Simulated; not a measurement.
CuF2:

```
CELL_PARAMETERS angstrom
2.93669 0.00000 0.00000
-1.46835 2.54325 0.00000
0.00000 0.00000 4.73749
ATOMIC_POSITIONS crystal
Cu 0.00000 0.00000 0.00000
F 0.33333 0.66667 0.25200
F 0.66667 0.33333 0.74800
```

The cell comes from a database or a generator and needn't be the stable form of this composition.

```yaml
Program: an electronic-structure code
Task: relaxation of cell and atoms
Functional: BLYP
Dispersion: D3(BJ)
Potentials_or_basis: built-in PAW
Cutoff: "420 eV (not typed: the program's choice for these potentials)"
k_mesh: 10 × 10 × 6
Occupations: fermi-dirac, width 0.05 eV
Spin: no spin polarisation
```

At the start: volume 11.79 Å³/atom.

Problem. How do energy, volume and symmetry change on relaxing?

Solution. It ends after 14 steps and the volume is 11.82 Å³/atom (+0.2 %); space group P-3m1 (No. 164, to 0.05 Å).

Step by step:
```csv
step,energy change (eV),largest force (eV/Å),volume (Å³)
1,0.0000,0.7735,35.38
2,-0.2323,0.6094,37.16
3,-0.3217,0.2004,37.33
4,-0.3514,0.0142,35.41
5,-0.3523,0.0009,35.28
6,-0.3947,0.0050,35.28
7,-0.3980,0.1185,34.97
8,-0.4030,0.0042,35.40
9,-0.4022,0.0011,35.55
10,-0.4049,0.0009,35.55
11,-0.4055,0.0004,35.50
12,-0.4052,0.0006,35.50
13,-0.4054,0.0001,35.47
14,-0.4052,0.0001,35.47
```

Final structure:
```
Cu F
1.0
     3.20218    0.00000    0.00000
    -1.60109    2.77317    0.00000
     0.00000    0.00000    3.99434
Cu F
1 2
Direct
  0.00000 0.00000 0.00000
  0.33333 0.66667 0.22796
  0.66667 0.33333 0.77204
```

Caveat: the plane-wave basis is chosen anew once the cell has moved, so the energies of steps on either side of that aren't comparable; the pressure holds a Pulay correction of +1.0 GPa for the finite cutoff; an odd number of electrons without spin polarisation forces a metal; a magnetic or distorted state may lie lower; the run has no spin polarisation; pairwise dispersion overbinds metals, which lowers pressure and volume; the PAW data sets come from PBE, with cores solved anew for the run's functional, which leaves a small shift of forces and pressure.

Timing: the BLYP+D3(BJ) cell relaxation behind this (3 atoms in its input) needed 20 s on 2 threads of AMD EPYC 7R43 (Zen 3), with a peak memory of 0.39 GiB. Launch command: `dft run input.yaml --threads 2 --pin off --max-ram 5632MiB --backend cpu --events-out ev --progress --plain --runs-dir out`. The host was shared with other jobs. The program was a development build.
